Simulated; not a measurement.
Two states of CrCdF6

```yaml
crystal:
  lattice:
    - [2.57710, 4.39933, -0.04467]
    - [-2.57590, 4.39864, -0.07948]
    - [0.03136, -2.99808, 4.70913]
  atoms:
    - { symbol: Cd, position: [0.51975, 0.44786, 0.45493] }
    - { symbol: F, position: [0.03485, 0.00165, 0.99940] }
    - { symbol: F, position: [0.23656, 0.59491, 0.77044] }
    - { symbol: F, position: [0.91705, 0.23206, 0.75768] }
    - { symbol: F, position: [0.61954, 0.91769, 0.79549] }
    - { symbol: F, position: [0.80375, 0.36564, 0.24544] }
    - { symbol: Cr, position: [0.04273, 0.71612, 0.16239] }
    - { symbol: F, position: [0.34341, 0.12704, 0.22634] }
```

Level: r2SCAN, with U_eff = 6.67 eV on Cr d (all-electron-ortho-atomic projectors); 500 eV; 4×4×4 (shifted by 0.5, 0, 0 steps) mesh; fermi-dirac occupations (width 0.0112 eV); the program, fixed geometry. The cell carries a charge of +1 e on a uniform background.

State A: no moments (no spin polarisation). State B: F2 down, F3 down, F4 down, F5 down, Cr7 up, F8 down (collinear spin).

Question: Which state is lower, and how do they differ?

Answer: State B is lower by 539.9 meV an atom at zero smearing.

```
state  free energy (meV/atom)  largest moment in a small sphere (μB)  net moment (μB/cell)  gap on mesh (eV)  pressure (GPa)  largest force (eV/Å)
    A                   539.6                                   0.00                  0.00             metal             n/a                  7.12
    B                     0.0                                   3.20                  1.00             metal             n/a                  6.76
```

Origin: a cell with a point defect, so it need not be a known compound. Caveats: another magnetic order, which this cell may not hold, can open a gap; the k mesh is coarse if the cell is a metal; atoms or cell far from equilibrium; charged cell with a uniform background; odd electron count without spin polarisation, so a magnetic state may lie lower.

Timing: of two timed runs behind this (inputs of 8 atoms), the shorter needed 1.9 min of wall time and the longer 3.2 min, on one thread (processor not recorded). The program was a development build.
